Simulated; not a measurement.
# Order or clustering in the alloy of GaAs and GaBi, share of GaBi 0.188

Calculated with an electronic-structure code (density functional theory, PAW, plane waves); no spin–orbit coupling unless a column names it. Zincblende supercells of 64 atoms, Ga32As26Bi6, each with another arrangement on the 32 mixed sites. Volume and atoms (shape held) were relaxed with PBEsol at the single k point (¼, ¼, ¼) without its symmetry partners; r²SCAN is a single point at the single k point (¼, ¼, ¼) without its symmetry partners. A random alloy has 0.305 of its neighbour pairs on the mixed sites unlike.

| cell | made as | unlike share, first neighbours | second neighbours |
| --- | --- | --- | --- |
| A | unlike neighbours preferred | 0.375 | 0.167 |
| B | random | 0.333 | 0.292 |
| C | clustered | 0.260 | 0.292 |
| D | quasirandom | 0.302 | 0.333 |
| E | random | 0.312 | 0.375 |

Q: Which arrangement is likely lowest, and does the alloy prefer like or unlike neighbours?

A: PBEsol: D; r²SCAN: D.

| cell | PBEsol (meV per atom above the lowest) | r²SCAN (meV per atom above the lowest) | volume per atom (Å³) |
| --- | --- | --- | --- |
| A | 1.4 | 1.6 | 24.14 |
| B | 2.9 | 3.1 | 24.15 |
| C | 4.8 | 4.8 | 24.16 |
| D | 0.0 | 0.0 | 24.14 |
| E | 4.0 | 4.3 | 24.16 |

By PBEsol the spread is 0.30 eV for the cell, 51 meV per atom of the rarer kind; kT is 26 meV at 300 K and 86 meV at 1000 K. No preference is resolved: the energy doesn't follow the share of unlike first neighbours alone.

One sample of each arrangement in one small cell. Such cells bear on short-range order within one coherent crystal, not on whether the alloy separates into two; ordered cells could also gain by a change of shape or angles that was held.

Cost: 10 timed runs behind this (inputs of 64 atoms) took 5.2 to 12 s of wall time each (median 6 s), on one NVIDIA GB200 or GB300 GPU, with 8 threads of Arm Neoverse V2. Launch command of the longest: `dft run in.yaml --threads 8 --pin off --max-ram 118750MiB --runs-dir r --events-out ev --progress --plain --backend cuda --devices 0,`. The hosts were shared with other jobs. The program was a development build.
